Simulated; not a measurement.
The elements of this relaxed trial crystal are hidden behind letters.

```
lattice vectors (Å)
   4.1867   -4.3486    0.0000
   4.1867    4.3486    0.0000
   0.0000    0.0000    3.6426
fractional positions
X 0.6786 0.3214 0.0000
X 0.2616 0.2616 0.5000
X 0.7384 0.7384 0.5000
X 0.3214 0.6786 0.0000
Z 0.0000 0.0000 0.0000
```

Method: DFT PBE, scalar-relativistic, plane waves, PAW. Cutoff 420 eV, Γ-centred 6×6×8 mesh (5-atom cell), Gaussian smearing of 0.10 eV, no spin polarisation.

- Space group: Cmmm (No. 65)
- Conventional cell: a = 8.373 Å, b = 8.697 Å, c = 3.643 Å
- Volume per atom: 26.53 Å³
- Density: 6.62 g/cm³
- Energy over the elements: −0.02 eV/atom
- Gap on the 6×6×8 mesh of the 5-atom cell: 0 eV (a metal)

Energies are uncorrected and count from the elements' standard states at the same level.

Task: X is a d-block element of period 5 and Z is a p-block element of period 4. Which elements are they?

Result: X = Cd, Z = Se, so the formula is Cd4Se. Density times volume gives a mean mass of 6.62 × 26.53/1.6605 = 105.8 u per atom, and this set has 105.7 u. Around Cd on a site of symmetry m2m lie 1 Se at 2.80 Å and 5 Cd at 3.11–3.12 Å; Cd on a site of symmetry 2mm is surrounded by 2 Se at 2.85 Å and 4 Cd at 3.12 Å; Se is surrounded by 6 Cd at 2.80–2.85 Å. Other sets within the hints have nearly the same mass, so mass alone doesn't settle it; this one was computed.

Symmetry constrained the relaxation, so the result can be a saddle point. Another cell of the same search, in P-4m2, lies 97 meV/atom lower, so this cell isn't the stable form at this level.

Run times: 3 of the runs behind this (PBE cell relaxation; inputs of 5 atoms) needed 35 s to 4.9 min of wall time each, on one thread of Arm Neoverse V1. Launch command: `dft run input.yaml --threads 1 --pin off --max-ram 2560MiB --backend cpu --events-out ev --progress --plain --runs-dir out`. The hosts were shared, so the times are rough. The program was a development build.
